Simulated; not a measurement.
Input

```yaml
crystal:
  lattice:
    - [0.0, 3.0877279139, 3.0877279139]
    - [3.0877279139, 0.0, 3.0877279139]
    - [3.0877279139, 3.0877279139, 0.0]
  atoms:
    - { symbol: Ga, position: [0.125, 0.125, 0.125] }
    - { symbol: Ga, position: [0.875, 0.875, 0.875] }
hamiltonian:
  xc: revpbe
  pseudopotentials:
    kind: paw
    paw:
      Ga: "pseudopotentials/Ga.paw"
basis:
  ecutwfc: 420
  fft_grid_basis: typed
kpoints:
  mp_grid: { grid: [10, 10, 10], shift: [0, 0, 0] }
magnetization:
  spin_polarized: false
scf:
  occupations: { method: fermi_dirac, width: 0.1 }
  lower_state_search: "off"
output:
  stress: true
  write_density: true
  write_potential: true
  elf: true
  volumetric_format: npy
```

and its output:

```
Engine: dft, x86_64-unknown-linux-gnu
Pseudopotentials: kind: paw
Pseudopotential: Ga, paw, valence charge 13, recommended cutoff 420 eV (normal) 
Functional definition: revPBE
  parameter kappa = 1.245
  parameter beta = 0.06672455060314922
  exchange = pbe_x(kappa = kappa, mu = beta*pi^2/3)
  correlation = pbe_c(beta = beta)
Crystal: 2 atoms, lattice volume = 58.877 Å³
Basis set: ecut = 420 eV, 1139 PW (Γ)
Bands: 17, of which v1, the nominal top of the filled ones, is band 13 counted from 1 (12 counted from 0)
Symmetry: 48 space group operations
Space group: Fd-3m (ITA 227), of the structure as read, at distance tolerance 3.9e-5 Å
k-points: 47 of 1000
Non-local potential: Ga, projectors of the file, l = 0: 2, l = 1: 2, l = 2: 3, l = 3: 1
PAW form: soft (Blöchl's): semilocal exchange-correlation on the pseudo side does not see the compensation charge
PAW frozen core: Ga, regenerated for the run's functional, and the local potential with it (the file was generated under x = pbe(κ = 0.804, μ = 0.2195149727645171), c = pbe(β = 0.06672455060314922))
PAW one-centre angular grid: Ga, 590 points (default); XC on 64 Gauss nodes
Initial density: superposition of atomic densities (neutral atoms: chi_scale 0, normalization atom), corrected by the library's trained network
Initial wavefunctions: pseudopotential atomic-orbital guess
Functional: x = revpbe(κ = 1.245, μ = 0.2195149727645171), c = pbe(β = 0.06672455060314922)
SCF iter   1: F=—  HF=-7573.432912 eV  |F-HF|=—  |Δ(HF+E_count)|=         —  Δρ=2.56e-3  dr2=2.12e-3  ethr=1.77e-3  ⟨swp⟩=5.3  Hψ=3737  notcnv=0
SCF iter   2: F=—  HF=-7573.436375 eV  |F-HF|=—  |Δ(HF+E_count)|=   3.46e-3  Δρ=3.72e-3  dr2=4.48e-3  ethr=8.14e-6  ⟨swp⟩=2.1  Hψ=1992  notcnv=0
SCF iter   3: F=—  HF=-7573.431849 eV  |F-HF|=—  |Δ(HF+E_count)|=   4.53e-3  Δρ=3.04e-4  dr2=4.81e-5  ethr=8.14e-6  ⟨swp⟩=2.0  Hψ=1404  notcnv=0
SCF iter   4: F=—  HF=-7573.431868 eV  |F-HF|=—  |Δ(HF+E_count)|=   1.89e-5  Δρ=5.90e-5  dr2=2.84e-6  ethr=1.85e-7  ⟨swp⟩=2.0  Hψ=1439  notcnv=0
SCF iter   5: F=—  HF=-7573.431870 eV  |F-HF|=—  |Δ(HF+E_count)|=   1.89e-6  Δρ=3.97e-5  dr2=4.03e-7  ethr=1.09e-8  ⟨swp⟩=2.0  Hψ=956  notcnv=0
SCF iter   6: F=-7573.431870 eV  HF=-7573.431870 eV  |F-HF|=1.16e-9  |Δ(HF+E_count)|=   3.27e-8  Δρ=3.50e-6  dr2=3.98e-9  ethr=3.85e-10  ⟨swp⟩=8.9  Hψ=5796  notcnv=0
SCF 1 converged in 6 iterations: F = -7573.431870 eV  dr2 = 3.98e-9
SCF converged after 6 iterations
Free energy (F): -7573.431870 eV
Harris-Foulkes:  -7573.431870 eV  (|F-HF|=1.16e-9)
Internal energy: -7573.383982 eV  (E = F + TS)
E sigma→0 (E₀):  -7573.407926 eV
Entropy (-TS):   -0.047888 eV (-23.944 meV/atom)
Fermi energy:    4.522291 eV
--- Per-component energies (eV) ---
  E_band       = -196.107950
  E_kinetic    = 226.217588
  E_local      = -4466.062484  (includes V_loc(G=0)·N_el)
  E_nonlocal   = 843.363857
  E_hartree    = 2061.075890
  E_xc         = -136.551259
  E_vxc        = -112.785336  (∫ρ·V_xc dr)
  E_paw        = -3978.492090  (= ΣΔE_a)
  E_vpaw       = -808.998045  (= ΣTr[D̂ρ^β])
  E_aug_tail   = -0.000251  (compensation charges beyond the density's cutoff)
  E_ewald      = -2122.756496
  E_core_change = -0.178738  (= ΣΔE_core)
  E_smearing   = -0.047888  (= −TS)
  E_closure    = -0.000000  (closes the sum)
  Σ components = -7573.431870   (vs F -7573.431870, Δ=0.00e0)
--- Stress (GPa, compression-positive) ---
       -2.684054       0.000000      -0.000000
        0.000000      -2.684054      -0.000000
        0.000000       0.000000      -2.684054
  P = ⅓ Tr σ = -2.6841 GPa (-26.841 kbar)
--- Band table (eV; the first three rows and the last of 47) ---
  k-point 0: bands = ["-10.1917", "-10.1917", "-10.1917", "-10.1609", "-10.1609", "-9.9421", "-9.9421", "-9.9421", "-9.9138", "-9.9138", "-4.1191", "6.5035", "6.8450", "6.8450", "6.8450", "8.8521", "8.8521"]
  k-point 1: bands = ["-10.1985", "-10.1985", "-10.1903", "-10.1515", "-10.1515", "-9.9480", "-9.9480", "-9.9445", "-9.9090", "-9.9090", "-4.0148", "5.1077", "6.6345", "6.6345", "7.4502", "9.1262", "9.1262"]
  k-point 2: bands = ["-10.2078", "-10.2078", "-10.1866", "-10.1359", "-10.1359", "-9.9580", "-9.9580", "-9.9507", "-9.9016", "-9.9016", "-3.7074", "3.4715", "6.2420", "6.2420", "7.2492", "9.6073", "9.6073"]
  k-point 46: bands = ["-10.2388", "-10.2388", "-10.1075", "-10.1075", "-10.0423", "-10.0423", "-10.0069", "-10.0069", "-9.8657", "-9.8657", "-0.7252", "-0.7252", "3.4105", "3.4105", "9.4185", "9.4185", "11.4504"]
```

Run time: the revPBE equation of state behind this (2 atoms in its input) needed 2.9 s of wall time on 2 threads of Intel Xeon Platinum 8259CL (Skylake/Cascade Lake). The host was shared, so the time is rough. The program was a development build.
